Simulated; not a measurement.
The calculation used an electronic-structure code, DFT PBE, scalar-relativistic, plane waves, PAW. Several structures of Cd4SeS3 were relaxed, and the powder pattern of one of them was computed from 10° to 70° in 2θ (λ = 1.5406 Å; lines under 1 % are left out).

Cu Kα1 powder pattern (kinematic, no thermal factors).
2θ (°) (relative intensity): 15.96 (1), 17.82 (3), 22.58 (1), 27.77 (55), 28.97 (4), 32.15 (100), 32.25 (49), 43.81 (2), 46.10 (35), 46.18 (69), 54.68 (17), 54.81 (8), 57.38 (35), 60.71 (1), 67.24 (11), 67.48 (5)

**Question.** Which structure gives it?
A. Space group P-4m2 (No. 115), tetragonal, a = 4.240 Å, c = 11.977 Å. Cd on its first site is surrounded by 2 S at 2.58 Å and 2 Se at 2.66 Å; Se has 4 Cd at 2.66 Å; S on a site of symmetry 2mm has 4 Cd at 2.57–2.58 Å; 2 more sites not described.
B. Space group I-42m (No. 121), tetragonal, a = 5.993 Å, c = 11.977 Å. Around Cd lie 3 S at 2.57–2.58 Å and 1 Se at 2.66 Å; Se has 4 Cd at 2.66 Å; around S on a site of symmetry -4 lie 4 Cd at 2.58 Å; 1 more site not described.
C. Space group P-43m (No. 215), cubic, a = 5.993 Å. Cd is surrounded by 3 S at 2.58 Å and 1 Se at 2.66 Å; around Se lie 4 Cd at 2.66 Å; S has 4 Cd at 2.58 Å.
D. Space group I4/mmm (No. 139), tetragonal, a = 5.565 Å, c = 11.095 Å. Cd on a site of symmetry mmm has 4 S at 2.77–2.78 Å and 2 Se at 2.78 Å; around Se lie 6 Cd at 2.78–2.85 Å; S on a site of symmetry -4m2 is surrounded by 6 Cd at 2.77–2.78 Å; 2 more sites not described.

**Answer.** D. Its strongest line, at 2θ = 32.15°, has d = λ/(2 sin θ) = 2.782 Å and is the (2 0 0) reflection of the conventional I4/mmm cell with a = 5.565 Å, c = 11.095 Å. The others have their strongest lines at 25.7° (A); 25.7° (B); 25.7° (C).

The cells needn't be stable.
